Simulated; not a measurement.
input.yaml

```yaml
crystal:
  lattice:
    - [-4.1110195219, 4.0766489573, 1.6660845514]
    - [4.0766489573, -4.1110195219, 1.6660845514]
    - [2.2585605835, 2.2585605835, -1.7290343035]
  atoms:
    - { symbol: Tl, position: [0.9990123474, 0.0009876526, 0.0] }
    - { symbol: Tl, position: [0.7509876526, 0.2490123474, 0.5] }
hamiltonian:
  xc: lda
  pseudopotentials:
    kind: paw
    paw:
      Tl: "pseudopotentials/Tl.paw"
basis:
  ecutwfc: 420
  fft_grid_basis: typed
kpoints:
  mp_grid: { grid: [13, 13, 12], shift: [0, 0, 0] }
magnetization:
  spin_polarized: false
scf:
  occupations: { method: fermi_dirac, width: 0.1 }
  lower_state_search: "off"
output:
  stress: true
```

Terminal output

```
Warning: the record states the generating functional pbe (its physics header spells it `PBE`), which answers neither for hamiltonian.xc's functional nor for the lda family's — results may be inconsistent (PPs are generated against a specific XC)
Engine: dft, aarch64-unknown-linux-gnu
Pseudopotentials: kind: paw
Pseudopotential: Tl, paw, valence charge 13, recommended cutoff 420 eV (normal) 
Functional definition: SPW92
  exchange = slater_x
  correlation = pw_c
Crystal: 2 atoms, lattice volume = 61.133 Å³
Basis set: ecut = 420 eV, 1183 PW (Γ)
Bands: 17, of which v1, the nominal top of the filled ones, is band 13 counted from 1 (12 counted from 0)
Symmetry: 4 space group operations
Space group: C2/c (ITA 15), of the structure as read, at distance tolerance 3.9e-5 Å
k-points: 553 of 2028
Non-local potential: Tl, projectors of the file, l = 0: 2, l = 1: 2, l = 2: 2, l = 3: 1
PAW form: soft (Blöchl's): semilocal exchange-correlation on the pseudo side does not see the compensation charge
PAW frozen core: Tl, regenerated for the run's functional, and the local potential with it (the file was generated under x = pbe(κ = 0.804, μ = 0.2195149727645171), c = pbe(β = 0.06672455060314922))
PAW one-centre angular grid: Tl, 590 points (default); XC on 64 Gauss nodes
Initial density: superposition of atomic densities (neutral atoms: chi_scale 0, normalization atom), corrected by the library's trained network
Initial wavefunctions: pseudopotential atomic-orbital guess
Functional: x = slater, c = lda
SCF iter   1: F=—  HF=-22293.079843 eV  |F-HF|=—  |Δ(HF+E_count)|=         —  Δρ=4.96e-3  dr2=1.30e-2  ethr=1.77e-3  ⟨swp⟩=5.9  Hψ=45893  notcnv=0
SCF iter   2: F=—  HF=-22293.073593 eV  |F-HF|=—  |Δ(HF+E_count)|=   6.25e-3  Δρ=1.90e-3  dr2=2.03e-3  ethr=5.00e-5  ⟨swp⟩=2.8  Hψ=21794  notcnv=0
SCF iter   3: F=—  HF=-22293.072854 eV  |F-HF|=—  |Δ(HF+E_count)|=   7.39e-4  Δρ=3.05e-4  dr2=5.50e-5  ethr=7.79e-6  ⟨swp⟩=2.0  Hψ=15068  notcnv=0
SCF iter   4: F=—  HF=-22293.072858 eV  |F-HF|=—  |Δ(HF+E_count)|=   4.48e-6  Δρ=1.01e-4  dr2=5.61e-6  ethr=2.11e-7  ⟨swp⟩=2.0  Hψ=16630  notcnv=0
SCF iter   5: F=—  HF=-22293.072857 eV  |F-HF|=—  |Δ(HF+E_count)|=   9.67e-7  Δρ=3.69e-5  dr2=6.46e-7  ethr=2.16e-8  ⟨swp⟩=2.0  Hψ=16022  notcnv=0
SCF iter   6: F=-22293.072857 eV  HF=-22293.072857 eV  |F-HF|=2.06e-8  |Δ(HF+E_count)|=   1.25e-7  Δρ=7.38e-6  dr2=4.39e-8  ethr=3.85e-10  ⟨swp⟩=4.0  Hψ=33441  notcnv=0
SCF 1 converged in 6 iterations: F = -22293.072857 eV  dr2 = 4.39e-8
SCF converged after 6 iterations
Free energy (F): -22293.072857 eV
Harris-Foulkes:  -22293.072857 eV  (|F-HF|=2.06e-8)
Internal energy: -22293.031820 eV  (E = F + TS)
E sigma→0 (E₀):  -22293.052338 eV
Entropy (-TS):   -0.041038 eV (-20.519 meV/atom)
Fermi energy:    9.074997 eV
--- Per-component energies (eV) ---
  E_band       = -15.126495
  E_kinetic    = 665.653875
  E_local      = -1837.055483  (includes V_loc(G=0)·N_el)
  E_nonlocal   = 642.650647
  E_hartree    = 674.193874
  E_xc         = -456.931010
  E_vxc        = -284.985776  (∫ρ·V_xc dr)
  E_paw        = -19736.102137  (= ΣΔE_a)
  E_vpaw       = -549.780303  (= ΣTr[D̂ρ^β])
  E_aug_tail   = 0.000064  (compensation charges beyond the density's cutoff)
  E_ewald      = -2245.158528
  E_core_change = -0.283122  (= ΣΔE_core)
  E_smearing   = -0.041038  (= −TS)
  E_closure    = -0.000000  (closes the sum)
  Σ components = -22293.072857   (vs F -22293.072857, Δ=0.00e0)
--- Stress (GPa, compression-positive) ---
       -3.589567      -0.099467       0.006482
       -0.099467      -3.589567       0.006482
        0.006482       0.006482      -3.376138
  P = ⅓ Tr σ = -3.5184 GPa (-35.184 kbar)
```

Time and hardware: the run behind this (2 atoms in its input) took 13 s (wall time) on 2 threads (processor not recorded). The program was a development build.
